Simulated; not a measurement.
## Hf started on an O site in monoclinic HfO2, 96 atoms, charge −2

Theory: DFT, PBEsol, PAW, plane waves.

Command:

```sh
dft run in.yaml --threads 8 --pin off --max-ram 118750MiB --runs-dir r --events-out ev --progress --plain --backend cuda --devices 0, --max-vram 170GiB
```

The input less its lattice and atoms (starting moments on atoms near the defect: 2 μB in all):

```yaml
crystal:
  symmetry: { detect: false }
kpoints:
  mp_grid: { grid: [1, 1, 1], shift: [0.25, 0.25, 0.25] }
hamiltonian:
  xc: pbesol
total_charge: -2
magnetization:
  spin_polarized: true
scf:
  occupations: { method: fermi_dirac, width: 0.01 }
relax:
  f_tol: 0.03
  max_steps: 80
  escape_saddle: false
  adjacent_minimum: "off"
output:
  forces: true
  eigenvalues: true
  populations: true
  charged_corrections: { epsilon: 18 }
```

Start:

```xyz
96
Lattice="10.1920 0.0000 -0.0281 0.0000 10.3531 0.0000 -1.7307 0.0000 10.3983" Properties=species:S:1:pos:R:3 pbc="T T T"
Hf    1.2127    0.2338    1.0928
Hf    0.3465    0.2357    6.2611
Hf    1.1780    5.3808    1.0810
Hf    0.3903    5.3817    6.2561
Hf    6.3484    0.2272    1.0522
Hf    5.4736    0.2373    6.2601
Hf    6.3469    5.3754    1.0835
Hf    5.4798    5.4065    6.2487
Hf    3.4061    2.8353    1.5002
Hf    2.5425    2.8259    6.7183
Hf    3.4007    7.9678    1.5367
Hf    2.5426    7.9866    6.7101
Hf    8.5688    2.8008    1.5158
Hf    7.6430    2.7819    6.7094
Hf    8.5181    7.9819    1.4767
Hf    7.6165    8.0057    6.6954
Hf    2.9941    4.9368    4.1046
Hf    2.1276    4.9503    9.3358
Hf    2.9879   10.1095    4.1101
Hf    2.1600   10.1189    9.3154
Hf    8.0821    4.9319    4.1113
Hf    7.2110    4.9483    9.3321
Hf    8.0990   10.1549    4.0881
Hf    7.1904   10.1524    9.2937
Hf    0.7724    2.3308    3.6904
Hf   -0.0333    2.4184    8.8712
Hf    0.8136    7.5421    3.6615
Hf   -0.0463    7.5588    8.8598
Hf    5.9092    2.3643    3.6489
Hf    5.0558    2.3606    8.8872
Hf    5.8843    7.5454    3.6822
Hf    5.0301    7.5587    8.8518
Hf    3.6958    4.3524    5.9918
O     0.0470    1.7333    1.7698
O    -0.7985    1.7493    6.9318
O     0.0744    6.9077    1.7942
O    -0.7897    6.9211    6.9322
O     5.1811    1.7501    1.7998
O     4.2973    1.7350    6.9715
O     5.1718    6.9281    1.7396
O     4.3078    6.9370    6.9332
O     4.6169    4.2986    0.8644
O     4.6077    9.4647    0.8126
O     3.7087    9.5363    5.9697
O     9.7280    4.3671    0.7825
O     8.8218    4.3177    6.0129
O     9.6922    9.5092    0.7861
O     8.8221    9.5359    6.0016
O     4.1648    3.4326    3.4294
O     3.3047    3.4446    8.6179
O     4.1596    8.6330    3.4073
O     3.2861    8.6215    8.6136
O     9.2692    3.4715    3.3669
O     8.4263    3.4280    8.6151
O     9.2847    8.6510    3.3825
O     8.3850    8.6216    8.6045
O    -0.3342    0.8613    4.3713
O    -1.2448    0.8322    9.5727
O    -0.3796    5.9864    4.3577
O    -1.2202    6.0305    9.5887
O     4.7083    0.8281    4.3527
O     3.8723    0.8805    9.5306
O     4.7310    6.0039    4.3656
O     3.8519    5.9738    9.5754
O     1.8756    3.9068    2.4699
O     0.9827    3.9484    7.6519
O     1.8658    9.0977    2.4747
O     0.9954    9.1265    7.6874
O     6.9424    3.9310    2.4562
O     6.0813    3.9150    7.6825
O     6.9528    9.0831    2.4888
O     6.0808    9.1468    7.6675
O     2.8099    1.3355    0.0861
O     1.9637    1.3419    5.3158
O     2.8323    6.5240    0.0898
O     1.9331    6.5175    5.2880
O     7.8731    1.3380    0.0751
O     7.0627    1.3433    5.3082
O     7.8932    6.5026    0.1181
O     7.0285    6.5314    5.2691
O     2.3959    1.2493    2.7019
O     1.4549    1.2295    7.9020
O     2.3446    6.4387    2.7362
O     1.5057    6.4390    7.8862
O     7.4758    1.2649    2.6746
O     6.5945    1.2368    7.8567
O     7.4453    6.4702    2.6977
O     6.6258    6.4169    7.8910
O     1.4745    3.8224    5.0514
O     0.5983    3.8300   10.2869
O     1.4104    9.0194    5.0982
O     0.5438    8.9993   10.2728
O     6.5273    3.8282    5.0491
O     5.6992    3.8708   10.2859
O     6.5529    8.9937    5.0853
O     5.6515    8.9949   10.2800
```

Steps:

```json
{"step": "start", "energy less the first (eV)": "0.000", "largest force component (eV/Å)": "6.736"}
{"step": "1", "energy less the first (eV)": "-4.259", "largest force component (eV/Å)": "4.715"}
{"step": "2", "energy less the first (eV)": "-6.715", "largest force component (eV/Å)": "2.930"}
{"step": "3", "energy less the first (eV)": "-7.951", "largest force component (eV/Å)": "2.305"}
{"step": "4", "energy less the first (eV)": "-8.994", "largest force component (eV/Å)": "1.728"}
{"step": "5", "energy less the first (eV)": "-9.766", "largest force component (eV/Å)": "1.495"}
{"step": "6", "energy less the first (eV)": "-10.494", "largest force component (eV/Å)": "0.714"}
{"step": "7", "energy less the first (eV)": "-11.091", "largest force component (eV/Å)": "1.157"}
{"step": "8", "energy less the first (eV)": "-11.546", "largest force component (eV/Å)": "0.882"}
{"step": "9", "energy less the first (eV)": "-11.788", "largest force component (eV/Å)": "0.650"}
{"step": "10", "energy less the first (eV)": "-12.106", "largest force component (eV/Å)": "1.008"}
{"step": "11", "energy less the first (eV)": "-12.683", "largest force component (eV/Å)": "0.861"}
{"step": "12", "energy less the first (eV)": "-12.996", "largest force component (eV/Å)": "1.134"}
{"step": "13", "energy less the first (eV)": "-13.287", "largest force component (eV/Å)": "0.485"}
{"step": "14", "energy less the first (eV)": "-13.327", "largest force component (eV/Å)": "0.580"}
{"step": "15", "energy less the first (eV)": "-13.358", "largest force component (eV/Å)": "0.292"}
{"step": "16", "energy less the first (eV)": "-13.378", "largest force component (eV/Å)": "0.235"}
{"step": "17", "energy less the first (eV)": "-13.400", "largest force component (eV/Å)": "0.036"}
{"step": "18", "energy less the first (eV)": "-13.401", "largest force component (eV/Å)": "0.029"}
```

End:

```xyz
96
Lattice="10.1920 0.0000 -0.0281 0.0000 10.3531 0.0000 -1.7307 0.0000 10.3983" Properties=species:S:1:pos:R:3 pbc="T T T"
Hf    1.2258    0.1997    1.0499
Hf    0.3811    0.2351    6.2597
Hf    1.1953    5.3775    1.1386
Hf    0.5167    5.3421    6.2707
Hf    6.3093    0.2149    1.0363
Hf    5.4527    0.2555    6.2550
Hf    6.3125    5.3841    1.0491
Hf    5.7578    5.4516    6.0839
Hf    3.3874    2.7844    1.5636
Hf    2.3978    2.7983    6.7181
Hf    3.4206    7.9612    1.5198
Hf    2.5793    8.0159    6.6663
Hf    8.5144    2.7950    1.4545
Hf    7.6625    2.8360    6.6921
Hf    8.5080    7.9754    1.4558
Hf    7.7283    8.0055    6.6592
Hf    3.0817    4.9677    4.2675
Hf    1.9348    4.9082    9.4796
Hf    3.0089   10.1308    4.1002
Hf    2.1252   10.0939    9.2972
Hf    8.1967    4.9466    4.0468
Hf    7.1992    4.9818    9.2624
Hf    8.0894   10.1417    4.0795
Hf    7.2062   10.1116    9.2672
Hf    0.8194    2.3447    3.6540
Hf   -0.1050    2.3382    8.8874
Hf    0.8048    7.5554    3.6555
Hf   -0.0538    7.5109    8.8293
Hf    5.9016    2.3686    3.6484
Hf    4.9946    2.3517    8.8191
Hf    5.9414    7.5663    3.6226
Hf    5.0617    7.5206    8.7634
Hf    3.7007    5.1279    7.5555
O     0.0713    1.7366    1.7233
O    -0.8294    1.7454    6.9536
O     0.0546    6.9382    1.7406
O    -0.6840    6.9398    6.9359
O     5.1541    1.7341    1.7511
O     4.2442    1.7406    6.9449
O     5.1771    6.9427    1.7217
O     4.4430    7.0804    6.7716
O     4.5509    4.3157    0.8848
O     4.5810    9.4983    0.8175
O     3.7092    9.5703    5.9999
O     9.6326    4.3640    0.8073
O     8.8707    4.3406    5.9741
O     9.6789    9.4983    0.7855
O     8.8453    9.5435    5.9814
O     4.1525    3.3891    3.4652
O     3.1573    3.3209    8.6786
O     4.1649    8.5805    3.4211
O     3.3184    8.5845    8.5809
O     9.2652    3.3860    3.3562
O     8.2785    3.3798    8.6149
O     9.2333    8.5980    3.3793
O     8.4348    8.5978    8.5967
O    -0.3787    0.8421    4.3510
O    -1.2576    0.8007    9.5564
O    -0.2729    5.9650    4.3054
O    -1.2070    5.9666    9.5495
O     4.7532    0.8235    4.3226
O     3.8572    0.7990    9.5439
O     4.8548    5.9632    4.2541
O     3.7759    6.0014    9.5861
O     1.8405    3.9179    2.5377
O     0.7774    3.8967    7.8036
O     1.8639    9.1001    2.4756
O     0.9989    9.0929    7.6773
O     6.9600    3.9087    2.4467
O     5.8989    3.9729    7.6581
O     6.9544    9.0986    2.4447
O     6.1321    9.1152    7.6582
O     2.7967    1.3038    0.0955
O     1.9423    1.3063    5.2403
O     2.7440    6.5103    0.1257
O     1.9471    6.6043    5.2163
O     7.8814    1.3256    0.0502
O     7.0342    1.3537    5.2638
O     7.8847    6.4915    0.0125
O     7.2497    6.6352    5.1231
O     2.3689    1.2258    2.6707
O     1.4497    1.1977    7.9219
O     2.3710    6.4265    2.7005
O     1.6891    6.3872    7.8772
O     7.4627    1.2386    2.6505
O     6.5820    1.2454    7.8603
O     7.4847    6.4044    2.5976
O     6.7662    6.4838    7.8035
O     1.4068    3.7760    5.0579
O     2.1518    3.7435    0.0060
O     1.4162    9.0408    5.0693
O     0.5635    8.9883   10.2757
O     6.6053    3.8306    5.0257
O     5.6131    3.8345   10.2514
O     6.5266    9.0485    5.0590
O     5.6564    8.9928   10.2548
```

Self-consistency was reached.

Time: 31 s of wall time on one NVIDIA GB200 with 8 processor threads, on a host shared with other runs; peak host memory 2.2 GiB.

(1) How much energy did the relaxation gain, and which atom moved most?

The moment started at 2 μB and ended at 0.0 μB; no other spin state is shown. The program warned that the state may not be the lowest. The one k point has no symmetry partners, which can distort the end along one axis.

Results:

(1) 13.40 eV in 18 steps, from a start with small random displacements; atom 33 (Hf) moved 1.75 Å, the median atom 0.06 Å (drift of the whole cell removed).
